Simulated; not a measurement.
## ThPb$_{3}$ in the program, settings compared

Input:

```yaml
crystal:
  lattice:
    - [4.92363587, -0.06148858, -0.06636699]
    - [-0.06148858, 4.79209442, -0.03777656]
    - [-0.06636699, -0.03777656, 4.81414554]
  atoms:
    - { symbol: Pb, position: [0.977714, 0.493192, 0.471716] }
    - { symbol: Pb, position: [0.435349, 0.981443, 0.505719] }
    - { symbol: Pb, position: [0.459281, 0.493826, 0.030688] }
    - { symbol: Th, position: [0.055917, 0.035971, 0.006288] }
kpoints:
  mp_grid: { grid: [4, 4, 4], shift: [0.5, 0.5, 0.5] }
magnetization:
  spin_polarized: false
scf:
  occupations: { method: fermi_dirac }
hamiltonian:
  pseudopotentials: { kind: paw }
  xc: r2scan
basis:
  ecutwfc: 500
output:
  forces: true
  stress: true
  eigenvalues: true
```

Launch command:

```bash
dft run input.yaml --threads 1 --pin off --max-ram 2560MiB --backend cpu --events-out ev --progress --plain --runs-dir out
```

Origin of the cell: a known structure type with other elements, at an estimated volume, so it need not be a known compound.

The smearing width isn't typed, so it takes its default of 0.1 eV.

Output of this run (shortened):

```
SCF iter   1: F=—  HF=-49007.224103 eV  Δρ=1.15e-2  dr2=3.34e-1  dr2_τ=2.82e-2
SCF iter   2: F=—  HF=-49007.251030 eV  Δρ=5.48e-3  dr2=8.11e-2  dr2_τ=3.18e-3
SCF iter   3: F=—  HF=-49007.239681 eV  Δρ=1.25e-3  dr2=2.85e-3  dr2_τ=7.85e-5  defer=2
SCF iter   4: F=—  HF=-49007.240723 eV  Δρ=4.34e-4  dr2=4.41e-4  dr2_τ=1.46e-5
SCF iter   5: F=—  HF=-49007.240900 eV  Δρ=1.31e-4  dr2=3.83e-5  dr2_τ=7.25e-7
SCF iter   6: F=—  HF=-49007.240935 eV  Δρ=5.27e-5  dr2=3.38e-6  dr2_τ=4.59e-8
SCF iter   7: F=—  HF=-49007.240939 eV  Δρ=1.77e-5  dr2=5.81e-7  dr2_τ=6.41e-9
SCF iter   8: F=-49007.240940 eV  HF=-49007.240940 eV  Δρ=5.18e-6  dr2=3.80e-8  dr2_τ=3.99e-10
SCF 1 converged in 8 iterations: F = -49007.240940 eV  dr2 = 3.80e-8
SCF converged after 8 iterations
Free energy (F): -49007.240940 eV
Harris-Foulkes:  -49007.240940 eV  (|F-HF|=2.63e-8)
Internal energy: -49007.149857 eV  (E = F + TS)
E sigma→0 (E₀):  -49007.195398 eV
Entropy (-TS):   -0.091083 eV (-22.771 meV/atom)
Fermi energy:    13.620506 eV
--- Per-component energies (eV) ---
  E_band       = -65.414518
  E_kinetic    = 1103.408228
  E_local      = -3353.149751  (includes V_loc(G=0)·N_el)
  E_nonlocal   = 1210.293530
  E_hartree    = 1326.297655
  E_xc         = -997.681035
  E_vxc        = -632.424262  (∫ρ·V_xc dr)
  E_paw        = -43385.862556  (= ΣΔE_a)
  E_vpaw       = -1088.348825  (= ΣTr[D̂ρ^β])
  E_aug_tail   = 0.000058  (compensation charges beyond the density's cutoff)
  E_vtau       = 42.204792  (kinetic-family band-sum trace: ∫τ·v_τ [+ j·A + Jᵃ·Aᵃ] dr)
  E_ewald      = -4913.500293
  E_core_change = 3.044306  (= ΣΔE_core)
  E_smearing   = -0.091083  (= −TS)
  Σ components = -49007.240940   (vs F -49007.240940, Δ=0.00e0)
--- Forces (eV/Å), atoms counted from 1 ---
  atom   1  Pb    -0.541347     0.534406     0.991082
  atom   2  Pb     1.947540     0.086656     0.530870
  atom   3  Pb     1.932774     1.316582    -0.482895
  atom   4  Th    -3.338904    -1.937602    -1.039071
  max |Σ_I F_I| component: 6.33e-5 eV/Å
--- Stress (GPa, compression-positive) ---
        6.985902       3.483851       0.801679
        3.483851       8.786303       1.759855
        0.801679       1.759855       9.080051
  P = ⅓ Tr σ = 8.2841 GPa (82.841 kbar)
```

The same input was run again with these changes:

1. `crystal.symmetry` default → { detect: false }; `scf.n_extra_bands` default → 4
2. `hamiltonian.xc` r2scan → lda+u; `scf.max_iter` default → 100

| run | end | SCF iterations | P (GPa) | max force component (eV/Å) | moment (μB) | ΔE(σ→0) (meV/atom) |
| --- | --- | --- | --- | --- | --- | --- |
| base | converged | 8 | 8.28 | 3.339 | – | 0 |
| 1 | converged | 8 | 8.28 | 3.339 | – | 0.00 |
| 2 | input refused | 0 | – | – | – | – |

Energies are compared only where functional, datasets, charge and starting cell are the same.

Caveats of the base run: no spin-orbit coupling, though heavy elements are present; the k mesh is coarse if the cell is a metal.

The base run ran for 20 s on 1 thread of AMD EPYC 9R14 (Zen 4) (shared host), peak memory 0.63 GiB, from the program's own first density.
